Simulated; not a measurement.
An input:

```yaml
crystal:
  lattice:
    - [-1.969463021, 1.6507273261, 1.2992836523]
    - [1.6507273261, -1.969463021, 1.2992836523]
    - [3.2912891255, 3.2912891255, -1.8830486612]
  atoms:
    - { symbol: Zn, position: [0.94716788, 0.05283212, 0.0] }
    - { symbol: Zn, position: [0.80283212, 0.19716788, 0.5] }
hamiltonian:
  xc: revpbe
  pseudopotentials:
    kind: paw
    paw:
      Zn: "pseudopotentials/Zn.paw"
basis:
  ecutwfc: 420
  fft_grid_basis: typed
kpoints:
  mp_grid: { grid: [17, 17, 8], shift: [0, 0, 0] }
magnetization:
  spin_polarized: false
scf:
  occupations: { method: fermi_dirac, width: 0.1 }
  lower_state_search: "off"
output:
  stress: true
```

Terminal output

```
Engine: dft, aarch64-unknown-linux-gnu
Pseudopotentials: kind: paw
Pseudopotential: Zn, paw, valence charge 12, recommended cutoff 420 eV (normal) 
Functional definition: revPBE
  parameter kappa = 1.245
  parameter beta = 0.06672455060314922
  exchange = pbe_x(kappa = kappa, mu = beta*pi^2/3)
  correlation = pbe_c(beta = beta)
Crystal: 2 atoms, lattice volume = 28.789 Å³
Basis set: ecut = 420 eV, 565 PW (Γ)
Bands: 16, of which v1, the nominal top of the filled ones, is band 12 counted from 1 (11 counted from 0)
Symmetry: 4 space group operations
Space group: C2/c (ITA 15), of the structure as read, at distance tolerance 3.1e-5 Å
k-points: 621 of 2312
Non-local potential: Zn, projectors of the file, l = 0: 2, l = 1: 2, l = 2: 3, l = 3: 1
PAW form: soft (Blöchl's): semilocal exchange-correlation on the pseudo side does not see the compensation charge
PAW frozen core: Zn, regenerated for the run's functional, and the local potential with it (the file was generated under x = pbe(κ = 0.804, μ = 0.2195149727645171), c = pbe(β = 0.06672455060314922))
PAW one-centre angular grid: Zn, 590 points (default); XC on 64 Gauss nodes
Initial density: superposition of atomic densities (neutral atoms: chi_scale 0, normalization atom), corrected by the library's trained network
Initial wavefunctions: pseudopotential atomic-orbital guess
Functional: x = revpbe(κ = 1.245, μ = 0.2195149727645171), c = pbe(β = 0.06672455060314922)
SCF iter   1: F=—  HF=-6645.694225 eV  |F-HF|=—  |Δ(HF+E_count)|=         —  Δρ=3.88e-3  dr2=2.06e-3  ethr=1.77e-3  ⟨swp⟩=5.1  Hψ=48801  notcnv=0
SCF iter   2: F=—  HF=-6645.693984 eV  |F-HF|=—  |Δ(HF+E_count)|=   2.42e-4  Δρ=1.15e-3  dr2=2.85e-4  ethr=8.59e-6  ⟨swp⟩=2.0  Hψ=22440  notcnv=0
SCF iter   3: F=—  HF=-6645.693845 eV  |F-HF|=—  |Δ(HF+E_count)|=   1.39e-4  Δρ=6.06e-4  dr2=5.20e-5  ethr=1.19e-6  ⟨swp⟩=2.0  Hψ=17182  notcnv=0
SCF iter   4: F=—  HF=-6645.693873 eV  |F-HF|=—  |Δ(HF+E_count)|=   2.85e-5  Δρ=1.19e-4  dr2=1.54e-6  ethr=2.17e-7  ⟨swp⟩=2.7  Hψ=17125  notcnv=0
iter 5 did not close the SCF: its close was put off for the readings that it lacked (scf_convergence_deferred on its scf_iter line)
SCF iter   5: F=-6645.693875 eV  HF=-6645.693875 eV  |F-HF|=1.46e-8  |Δ(HF+E_count)|=   1.98e-6  Δρ=1.32e-5  dr2=2.53e-8  ethr=6.41e-9  ⟨swp⟩=2.3  Hψ=17199  notcnv=0
SCF iter   6: F=-6645.693875 eV  HF=-6645.693875 eV  |F-HF|=2.39e-10  |Δ(HF+E_count)|=   2.05e-8  Δρ=7.51e-7  dr2=6.80e-11  ethr=1.05e-10  ⟨swp⟩=2.6  Hψ=39771  notcnv=0
SCF 1 converged in 6 iterations: F = -6645.693875 eV  dr2 = 6.80e-11
SCF converged after 6 iterations
Free energy (F): -6645.693875 eV
Harris-Foulkes:  -6645.693875 eV  (|F-HF|=2.39e-10)
Internal energy: -6645.679593 eV  (E = F + TS)
E sigma→0 (E₀):  -6645.686734 eV
Entropy (-TS):   -0.014282 eV (-7.141 meV/atom)
Fermi energy:    12.065245 eV
--- Per-component energies (eV) ---
  E_band       = 117.098124
  E_kinetic    = 262.727203
  E_local      = -3000.918404  (includes V_loc(G=0)·N_el)
  E_nonlocal   = 1220.193536
  E_hartree    = 1260.902501
  E_xc         = -276.667013
  E_vxc        = -105.581408  (∫ρ·V_xc dr)
  E_paw        = -3656.098727  (= ΣΔE_a)
  E_vpaw       = -781.126606  (= ΣTr[D̂ρ^β])
  E_aug_tail   = -0.000735  (compensation charges beyond the density's cutoff)
  E_ewald      = -2455.704147
  E_core_change = -0.113808  (= ΣΔE_core)
  E_smearing   = -0.014282  (= −TS)
  E_closure    = 0.000000  (closes the sum)
  Σ components = -6645.693875   (vs F -6645.693875, Δ=0.00e0)
--- Stress (GPa, compression-positive) ---
        5.813673       1.409917      -0.165395
        1.409917       5.813673      -0.165395
       -0.165395      -0.165395       8.576299
  P = ⅓ Tr σ = 6.7345 GPa (67.345 kbar)
```

Run time: the revPBE equation of state behind this (2 atoms in its input) needed 6.8 s (wall time) on 2 threads (processor not recorded). The program was a development build.
